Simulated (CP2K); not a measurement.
The system is AlCl.

```xyz
2
Lattice="4.0286 0.0000 0.0000 2.0143 3.4889 0.0000 2.0143 1.1630 3.2893" Properties=species:S:1:pos:R:3 pbc="T T T"
Al    4.0286    2.3259    1.6447
Cl    0.0000    0.0000    0.0000
```

The cell was built by a generator and needn't be a form met in nature.

Base run:

| Item | Value |
| --- | --- |
| Program | CP2K 2026.2 |
| Functional | PBE |
| Potentials or basis | POTENTIAL_UZH Al GTH-PBE-q3, Cl GTH-PBE-q7; ccGRB-D basis |
| Density cutoff | 6123 eV |
| k mesh | 8 × 8 × 8 |
| Occupations | fermi-dirac, width 0.05 eV |
| Spin | no spin polarisation |

Its results: band gap on the k mesh 0.11 eV, direct; pressure 7.4 GPa.

Q: The run is repeated on the same cell with these changes: potentials or basis from POTENTIAL_UZH Al GTH-PBE-q3, Cl GTH-PBE-q7; ccGRB-D basis to POTENTIAL_UZH Al GTH-PBE-q3, Cl GTH-PBE-q7; DZVP-MOLOPT-PBE-GTH basis; basis sets from Al ccGRB-D-q3, Cl ccGRB-D-q7 to Al DZVP-MOLOPT-PBE-GTH-q3, Cl DZVP-MOLOPT-PBE-GTH-q7. What comes out?

A: Band gap on the k mesh 0.50 eV, direct; pressure 5.7 GPa.

Caveats: the basis of atomic orbitals isn't converged, which shifts pressures, moduli and gaps.

A k mesh can miss the band edges.

Two timed runs behind this (PBE single point; inputs of 2 atoms) took 11 s of wall time each, on one thread of Arm Neoverse V2. Launch command: `OMP_NUM_THREADS=1 cp2k.psmp -i alcl_scf.inp -o alcl_scf.out`. The hosts were shared with other jobs, which can slow a run.
